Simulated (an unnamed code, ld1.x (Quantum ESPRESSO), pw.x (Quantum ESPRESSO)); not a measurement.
**From atom to crystal: TM potential for rubidium (Rb)**

| Quantity | Value |
| --- | --- |
| Element | Rb (Z = 37) |
| Generator | ld1.x (Quantum ESPRESSO) 7.5 |
| Type | norm-conserving Troullier–Martins (Kleinman–Bylander form) |
| Functional | PBE |
| Relativity | scalar-relativistic |
| Frozen core | [Kr] |
| Valence charge | 1 |
| Reference configuration | 5s1 5p0 |
| Partial waves | 5s (bound): rc 3.00 bohr; 4d channel at 0.1 Ry: rc 4.10 bohr; 5p (bound, empty): rc 4.20 bohr |
| Local potential | the p channel |
| Core correction | none |

Atomic tests: cutoffs needed: 6 Ry and 8 Ry (the cutoffs (Ry, on a coarse ladder) from which the occupation-weighted sum of valence levels, in a spherical-Bessel basis at the reference potential, stays within 10 and 1 mRy of its value at 400 Ry); ghost test: ghost state, extra bound levels that the all-electron valence spectrum of the same l lacks: s at -1.17 eV; a true bound ghost makes a file unfit for plane-wave use (spherical-Bessel basis up to 400 Ry, 20 bohr box); configuration tests: 1 of 2 tests not solved or not reliable.

Crystal test: bcc Rb in pw.x 7.5, no spin, 8³ k-points, Fermi–Dirac smearing 0.01 Ry, cutoffs 35/140 Ry. The reference is all-electron LAPW (unnamed code) with the same functional, mesh and smearing; V0 and B0 come from Birch–Murnaghan fits to the pressures at five volumes. Errors are pseudo minus all-electron; Δ is the rms difference of the E(V) curves that follow from these fits, minima aligned, over ±6 % about the mean V0. Mesh and smearing are coarse, so the numbers serve the comparison and aren't converged zero-temperature values; the lattice is a test structure that the element need not adopt.

All-electron: a0 = 5.681 Å (V0 = 91.67 Å³/atom), B0 = 2.7 GPa.

Question: How far does the potential miss the all-electron equation of state?

Answer: mean pressure error (GPa): +0.04; a0 (Å): 5.712; a0 error (%): +0.54; B0 error (%): -7.1; Δ (meV/atom): 0.8. This is a poor potential for the solid. Note: ghost state, extra bound levels that the all-electron valence spectrum of the same l lacks: s at -1.17 eV. A true bound ghost makes a file unfit for plane-wave use. Atomic configuration tests: 1 of 2 tests not solved or not reliable. The logarithmic derivative shows an extra or strongly shifted pseudo pole above the reference energy (s near -0.10 Ry).

| V (Å³/atom) | P all-electron (GPa) | P pseudo (GPa) |
| --- | --- | --- |
| 87.211 | 0.15 | 0.19 |
| 89.506 | 0.07 | 0.11 |
| 91.801 | -0.00 | 0.04 |
| 94.096 | -0.07 | -0.02 |
| 96.391 | -0.12 | -0.08 |

Question: At the middle volume, how do free energy and pressure move when the wave cutoff is lowered (ecutrho kept at four times it)?

Answer:

| cutoff (Ry) | shift of F (meV/atom) | shift of P (GPa) |
| --- | --- | --- |
| 16 | +3.3 | -0.01 |
| 21 | +2.0 | +0.00 |
| 28 | +0.2 | +0.00 |

Input at the middle volume:

```
&control
  calculation='scf', prefix='x', pseudo_dir='./', outdir='./tmp', tstress=.true., disk_io='none'
/
&system
  ibrav=0, nat=1, ntyp=1, ecutwfc=35, ecutrho=140, nbnd=7,
  occupations='smearing', smearing='fd', degauss=0.01
/
&electrons
  conv_thr=1e-09, mixing_beta=0.4, electron_maxstep=70
/
ATOMIC_SPECIES
Rb 1.0 Rb.UPF
CELL_PARAMETERS angstrom
  -2.84181503 2.84181503 2.84181503
  2.84181503 -2.84181503 2.84181503
  2.84181503 2.84181503 -2.84181503
ATOMIC_POSITIONS crystal
Rb 0.0000 0.0000 0.0000
K_POINTS automatic
8 8 8 0 0 0
```

```bash
pw.x < Rb.scf.in > Rb.scf.out
```

Lines of the output:

```
Message from routine setup:
     using ibrav=0 with symmetry is DISCOURAGED, use correct ibrav instead
     lattice parameter (alat)  =       9.3015  a.u.
     unit-cell volume          =     619.5039 (a.u.)^3
     number of electrons       =         1.00
     number of Kohn-Sham states=            7
     kinetic-energy cutoff     =      35.0000  Ry
     charge density cutoff     =     140.0000  Ry
     scf convergence threshold =      1.0E-09
     Exchange-correlation= PBE
     number of k points=    29  Fermi-Dirac smearing, width (Ry)=  0.0100
     iteration #  1     ecut=    35.00 Ry     beta= 0.40
     total energy              =      -0.35659706 Ry
     estimated scf accuracy    <       0.00082181 Ry
     iteration #  2     ecut=    35.00 Ry     beta= 0.40
     negative rho (up, down):  1.485E-05 0.000E+00
     total energy              =      -0.35731330 Ry
     estimated scf accuracy    <       0.00036137 Ry
     iteration #  3     ecut=    35.00 Ry     beta= 0.40
     total energy              =      -0.35741457 Ry
     estimated scf accuracy    <       0.00000217 Ry
     iteration #  4     ecut=    35.00 Ry     beta= 0.40
     total energy              =      -0.35741730 Ry
     estimated scf accuracy    <       0.00000005 Ry
     iteration #  5     ecut=    35.00 Ry     beta= 0.40
     total energy              =      -0.35741704 Ry
     estimated scf accuracy    <       0.00000010 Ry
     iteration #  6     ecut=    35.00 Ry     beta= 0.40
     the Fermi energy is    -0.3672 ev
!    total energy              =      -0.35741707 Ry
     estimated scf accuracy    <          5.1E-11 Ry
     smearing contrib. (-TS)   =      -0.00403035 Ry
     The total energy is F=E-TS. E is the sum of the following terms:
     one-electron contribution =       0.21778098 Ry
     hartree contribution      =       0.00248058 Ry
     xc contribution           =      -0.23481557 Ry
     ewald contribution        =      -0.33883270 Ry
     convergence has been achieved in   6 iterations
          total   stress  (Ry/bohr**3)                   (kbar)     P=        0.38
     Message from routine punch:
     Nothing written, as per user request (disk_io='none')
```

The run at the middle volume (29 k-points, 6 iterations) took about 5.7 s on one core of a shared host (Neoverse-V1, 32 threads, 247 GiB, load 17).
